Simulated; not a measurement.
Single point with PBE, no spin polarisation. Cutoff 420 eV, PAW datasets, 6×6×6 Γ-centred k mesh, methfessel-paxton filling (width 0.0125 eV).

Computed maps in the lattice plane spanned by a (left to right, 5.31 Å, 16 points from zero) and b (bottom to top, 5.31 Å, 16 points from zero), 90° apart, at height 0.000 along c. The fields are smooth PAW ones with compensation charges, not the true ones near nuclei.

Valence density. Digits on a logarithmic scale: 0 up to 0.03 e/Å³, each further digit a factor of 1.6, 9 from 1.3 e/Å³ up:
```
9985431000134589
9865432111234568
5555443323344555
4444444444444444
2334455666554433
1123456898654321
0013468999864310
0012469999964210
0013468999864310
1123456898654321
2334455666554433
4444444444444444
5555443323344555
9865432111234568
9985431000134589
9995421000124599
```

ELF. Ten even steps from '0' (0.00) to '9' (0.82):
```
0012210000012210
1123431000134321
2235542111245532
1245554333455542
0134555444555431
0012454434454210
0001344101443100
0001343090343100
0001344101443100
0012454434454210
0134555444555431
1245554333455542
2235542111245532
1123431000134321
0012210000012210
0012100000001210
```

Q: The cell is ZnCu2GeS4. Which atoms lie within 0.2 Å of this plane, and where (fractions of a and b)?

A: Ge at (0.50, 0.50), Zn at (0.00, 0.00). The whole cell:
```
CELL_PARAMETERS angstrom
0.00000 5.30545 0.00000
5.30545 0.00000 0.00000
2.65273 2.65273 -5.28745
ATOMIC_POSITIONS crystal
Ge 0.50000 0.50000 0.00000
S 0.63010 0.63010 0.25720
S 0.36990 0.88730 0.74280
S 0.11270 0.11270 0.25720
S 0.88730 0.36990 0.74280
Cu 0.75000 0.25000 0.50000
Cu 0.25000 0.75000 0.50000
Zn 0.00000 0.00000 0.00000
```

Origin: a known structure type with other elements, at an estimated volume, so it need not be a known compound.

The run behind this (8 atoms in its input) took 2.3 min of wall time on one thread (processor not recorded). The program was a development build.
